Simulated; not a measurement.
Band table of HgTe (rocksalt type)

```
CELL_PARAMETERS angstrom
0.00000 2.49602 2.49602
2.49602 0.00000 2.49602
2.49602 2.49602 0.00000
ATOMIC_POSITIONS crystal
Hg 0.00000 0.00000 0.00000
Te 0.50000 0.50000 0.50000
```

The cell comes from a relaxation on PAW files under the same functional, begun from a prototype that needn't be the stable phase.

Computed with an electronic-structure code; functional r²SCAN, scalar-relativistic. Settings: a Γ-centred 11×11×11 k mesh, Fermi–Dirac smearing of 0.1 eV, no spin polarisation. Methods: LAPW: all electrons, basis error target 1 meV/atom.

This run: volume at 0.55 of the series' base cell.

Spin–orbit coupling is left out, which matters for the heavy atoms.

Path points, in fractions of the reciprocal vectors: Γ (0.000, 0.000, 0.000), X (0.500, 0.000, 0.500), U (0.625, 0.250, 0.625), K (0.375, 0.375, 0.750), L (0.500, 0.500, 0.500), W (0.500, 0.250, 0.750). The distance column jumps between branches of the path. Levels in eV from the Fermi level; bands 26 to 39, counted from the lowest band of the run. The gap is zero, the pressure 149.2 GPa.

```
# k(1/Å) point b26 b27 b28 b29 b30 b31 b32 b33 b34 b35 b36 b37 b38 b39
0.000 Γ -19.49 -11.23 -11.23 -11.23 -11.17 -11.17 -2.32 -2.32 -2.32 4.15 5.33 8.74 8.74 8.74
0.157 - -19.38 -11.32 -11.26 -11.22 -11.22 -11.16 -2.47 -2.41 -2.41 4.73 5.23 7.83 8.06 8.06
0.315 - -19.06 -11.72 -11.34 -11.18 -11.18 -11.11 -2.78 -2.70 -2.70 5.01 5.17 6.67 7.70 7.70
0.472 - -18.57 -12.19 -11.45 -11.10 -11.10 -11.05 -3.20 -3.20 -3.03 2.79 4.78 7.83 7.83 8.71
0.629 - -17.98 -12.55 -11.58 -10.98 -10.95 -10.95 -3.87 -3.87 -3.19 0.29 4.59 8.44 8.44 11.09
0.787 - -17.43 -12.55 -11.70 -10.91 -10.75 -10.75 -4.62 -4.62 -3.45 -1.92 4.45 9.45 9.45 12.58
0.944 - -17.07 -12.02 -11.81 -10.84 -10.50 -10.50 -5.33 -5.33 -4.84 -2.80 4.35 10.71 10.71 12.12
1.101 - -16.91 -11.87 -11.02 -10.80 -10.27 -10.27 -6.73 -5.86 -5.86 -2.88 4.30 11.82 11.99 11.99
1.259 X -16.88 -11.90 -10.78 -10.25 -10.18 -10.18 -7.81 -6.06 -6.06 -2.88 4.28 11.72 12.63 12.66
1.314 - -16.87 -11.90 -10.80 -10.41 -10.18 -10.00 -7.82 -6.19 -6.01 -2.74 4.30 11.68 12.55 12.63
1.370 - -16.84 -11.90 -10.87 -10.60 -10.19 -9.77 -7.83 -6.52 -5.89 -2.40 4.36 11.59 12.32 12.54
1.426 - -16.79 -11.90 -10.98 -10.77 -10.20 -9.53 -7.85 -6.96 -5.68 -1.94 4.46 11.45 11.98 12.38
1.481 - -16.73 -11.91 -11.11 -10.93 -10.22 -9.28 -7.91 -7.40 -5.42 -1.44 4.62 11.27 11.56 12.14
1.537 - -16.65 -11.93 -11.26 -11.07 -10.24 -9.02 -8.14 -7.67 -5.10 -0.95 4.83 11.07 11.11 11.82
1.592 - -16.55 -11.98 -11.41 -11.20 -10.27 -8.74 -8.54 -7.74 -4.73 -0.50 5.11 10.63 10.86 11.42
1.648 - -16.45 -12.05 -11.57 -11.31 -10.30 -8.94 -8.46 -7.77 -4.33 -0.09 5.46 10.14 10.65 10.95
1.704 U -16.34 -12.17 -11.72 -11.41 -10.34 -9.29 -8.16 -7.77 -3.90 0.25 5.86 9.65 10.42 10.44
2.474 K -16.34 -12.17 -11.72 -11.41 -10.34 -9.29 -8.16 -7.77 -3.90 0.25 5.86 9.65 10.42 10.44
2.641 - -16.07 -12.72 -12.09 -11.63 -10.47 -9.92 -7.70 -7.21 -2.47 1.00 7.14 8.23 8.62 9.87
2.808 - -16.17 -13.10 -12.31 -11.74 -10.61 -10.16 -7.45 -6.20 -0.95 1.55 6.72 6.98 7.78 9.42
2.975 - -16.82 -12.89 -12.35 -11.74 -10.77 -10.35 -6.97 -5.17 0.44 2.22 5.04 5.96 7.75 9.11
3.142 - -17.66 -12.38 -12.22 -11.66 -10.92 -10.57 -6.23 -4.19 0.94 3.16 4.44 5.25 7.48 8.91
3.309 - -18.42 -11.94 -11.87 -11.52 -11.05 -10.81 -5.23 -3.36 0.02 4.44 4.92 5.46 6.98 8.80
3.476 - -19.00 -11.59 -11.49 -11.38 -11.15 -11.02 -4.03 -2.76 -1.15 4.97 5.74 6.27 6.98 8.49
3.643 - -19.36 -11.29 -11.27 -11.27 -11.21 -11.16 -2.87 -2.42 -2.00 4.76 5.21 7.62 8.25 8.35
3.809 Γ -19.49 -11.23 -11.23 -11.23 -11.17 -11.17 -2.32 -2.32 -2.32 4.15 5.33 8.74 8.74 8.74
3.946 - -19.40 -11.26 -11.25 -11.25 -11.19 -11.19 -2.79 -2.20 -2.20 4.56 5.25 8.00 8.27 8.27
4.082 - -19.16 -11.42 -11.42 -11.36 -11.13 -11.13 -3.90 -1.86 -1.86 4.74 5.73 7.40 7.46 7.46
4.218 - -18.76 -11.67 -11.67 -11.52 -11.02 -11.02 -5.25 -1.36 -1.36 4.08 6.50 6.50 6.90 7.19
4.354 - -18.21 -11.94 -11.94 -11.78 -10.89 -10.89 -6.58 -0.77 -0.77 3.29 5.51 5.51 6.97 8.42
4.491 - -17.53 -12.18 -12.18 -12.17 -10.76 -10.76 -7.74 -0.13 -0.13 2.58 4.57 4.57 6.92 9.92
4.627 - -16.74 -12.75 -12.38 -12.38 -10.64 -10.64 -8.60 0.50 0.50 2.04 3.73 3.73 6.90 11.54
4.763 - -15.93 -13.46 -12.51 -12.51 -10.56 -10.56 -9.09 1.06 1.06 1.70 3.04 3.04 6.88 12.25
4.899 L -15.45 -13.92 -12.55 -12.55 -10.53 -10.53 -9.25 1.34 1.34 1.58 2.72 2.72 6.88 12.62
5.011 - -15.49 -13.86 -12.53 -12.48 -10.52 -10.51 -9.25 0.26 0.69 2.05 3.02 3.47 7.26 11.94
5.122 - -15.61 -13.69 -12.46 -12.30 -10.51 -10.46 -9.25 -1.02 -0.52 2.35 3.35 4.83 8.21 10.95
5.233 - -15.76 -13.43 -12.35 -12.07 -10.50 -10.33 -9.25 -2.27 -1.87 2.74 3.57 6.28 9.00 10.53
5.344 - -15.91 -13.11 -12.19 -11.88 -10.47 -10.05 -9.22 -3.46 -3.22 3.26 3.74 7.66 8.58 10.85
5.456 - -16.05 -12.78 -12.01 -11.77 -10.41 -9.61 -9.13 -4.58 -4.52 3.89 3.89 7.91 8.48 10.60
5.567 - -16.16 -12.50 -11.84 -11.72 -10.32 -9.01 -8.92 -5.74 -5.62 4.03 4.59 7.36 8.12 11.47
5.678 - -16.22 -12.32 -11.74 -11.71 -10.22 -8.51 -8.30 -6.82 -6.59 4.13 5.34 6.99 7.37 12.59
5.789 W -16.24 -12.25 -11.71 -11.71 -10.18 -8.03 -7.53 -7.53 -7.45 4.18 5.82 6.86 6.86 13.16
5.868 - -16.27 -12.19 -11.78 -11.62 -10.18 -8.02 -7.86 -7.43 -7.21 3.47 6.25 6.54 7.53 12.97
5.947 - -16.36 -12.01 -11.83 -11.50 -10.18 -8.21 -7.99 -7.38 -6.92 2.33 5.72 7.72 8.26 12.76
6.025 - -16.48 -11.86 -11.75 -11.35 -10.18 -8.56 -7.95 -7.28 -6.67 1.15 5.28 8.94 9.04 12.58
6.104 - -16.60 -11.88 -11.46 -11.18 -10.18 -8.91 -7.90 -7.11 -6.45 0.02 4.91 9.84 10.11 12.42
6.183 - -16.72 -11.89 -11.19 -10.98 -10.18 -9.26 -7.86 -6.85 -6.28 -1.02 4.63 10.62 11.15 12.32
6.261 - -16.81 -11.89 -10.97 -10.75 -10.18 -9.59 -7.84 -6.52 -6.16 -1.94 4.44 11.27 11.97 12.32
6.340 - -16.86 -11.90 -10.83 -10.49 -10.18 -9.91 -7.82 -6.20 -6.08 -2.61 4.32 11.64 12.49 12.49
6.419 X -16.88 -11.90 -10.78 -10.25 -10.18 -10.18 -7.81 -6.06 -6.06 -2.88 4.28 11.72 12.63 12.66
```

The run behind this (2 atoms in its input) took 33 s on one thread of Intel Xeon Platinum 8488C (Sapphire Rapids), with a peak memory of 0.6 GiB. The command was `dft run input.yaml --threads 1 --pin off --max-ram 2048MiB --backend cpu --events-out ev --progress --plain --runs-dir out`. The host was shared, and the program was a development build.
